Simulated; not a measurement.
Level of theory: DFT PBE, scalar-relativistic, plane waves, PAW. Settings: cutoff 420 eV, Γ-centred meshes spaced at most about 0.3 Å⁻¹, and about 0.25 Å⁻¹ or finer for metals (2π included), Gaussian smearing. Spin is collinear.

All energies are static (0 K, no zero-point motion).

Two forms of Mg3MnP3 were relaxed alike.

A. (parallel moments up to 3.6 μB)

```yaml
crystal:
  lattice:
    - [5.15672, 0.00000, 0.00000]
    - [0.00000, 5.15672, 0.00000]
    - [0.00000, 0.00000, 5.15672]
  atoms:
    - { symbol: Mg, position: [0.00000, 0.50000, 0.50000] }
    - { symbol: Mg, position: [0.50000, 0.00000, 0.50000] }
    - { symbol: Mg, position: [0.50000, 0.50000, 0.00000] }
    - { symbol: Mn, position: [0.00000, 0.00000, 0.00000] }
    - { symbol: P, position: [0.50000, 0.00000, 0.00000] }
    - { symbol: P, position: [0.00000, 0.50000, 0.00000] }
    - { symbol: P, position: [0.00000, 0.00000, 0.50000] }
```

B. (parallel moments up to 3.7 μB)

```yaml
crystal:
  lattice:
    - [3.29228, 0.00000, 0.00000]
    - [0.00000, 4.05795, 0.00000]
    - [0.00000, 0.00000, 10.69968]
  atoms:
    - { symbol: Mg, position: [0.00000, 0.00000, 0.00000] }
    - { symbol: Mg, position: [0.50000, 0.50000, 0.24099] }
    - { symbol: Mg, position: [0.50000, 0.50000, 0.75901] }
    - { symbol: Mn, position: [0.00000, 0.00000, 0.50000] }
    - { symbol: P, position: [0.50000, 0.50000, 0.00000] }
    - { symbol: P, position: [0.00000, 0.00000, 0.28407] }
    - { symbol: P, position: [0.00000, 0.00000, 0.71593] }
```

Question: Which is lower in energy, and by how much?

Answer: A is lower, by 21 meV/atom. A has space group Pm-3m (No. 221), 19.6 Å³/atom and no gap on its mesh; B has space group Pmmm (No. 47), 20.4 Å³/atom and no gap. Counting P atoms around Mg and Mn (those within 1.25 times the shortest such distance or 1.15 times the sum of covalent radii; a plus sign parts nearer from farther groups; a slash parts the counts of unlike sites), A has Mg 4, Mn 6 and B has Mg 5/4+2, Mn 2. The denser one is the lower, and pressure would at first widen the difference. In A, around Mg lie 4 P at 2.58 Å; around Mn lie 6 P at 2.58 Å; P has 2 Mn at 2.58 Å and 4 Mg at 2.58 Å. In B, around Mg on a site of symmetry mmm lie 4 P at 2.61 Å and 2 P at 3.04 Å; Mn is surrounded by 2 P at 2.31 Å; P on a site of symmetry mmm is surrounded by 6 Mg at 2.58–2.61 Å; 2 more sites not described. Both come from invented guesses.

For metals, differences of a few meV/atom aren't resolved. The magnetic state reached may not be the lowest. Cells relaxed within their symmetry can be saddle points. Some candidate types were left out of the draw beforehand, so a known form may be missing.
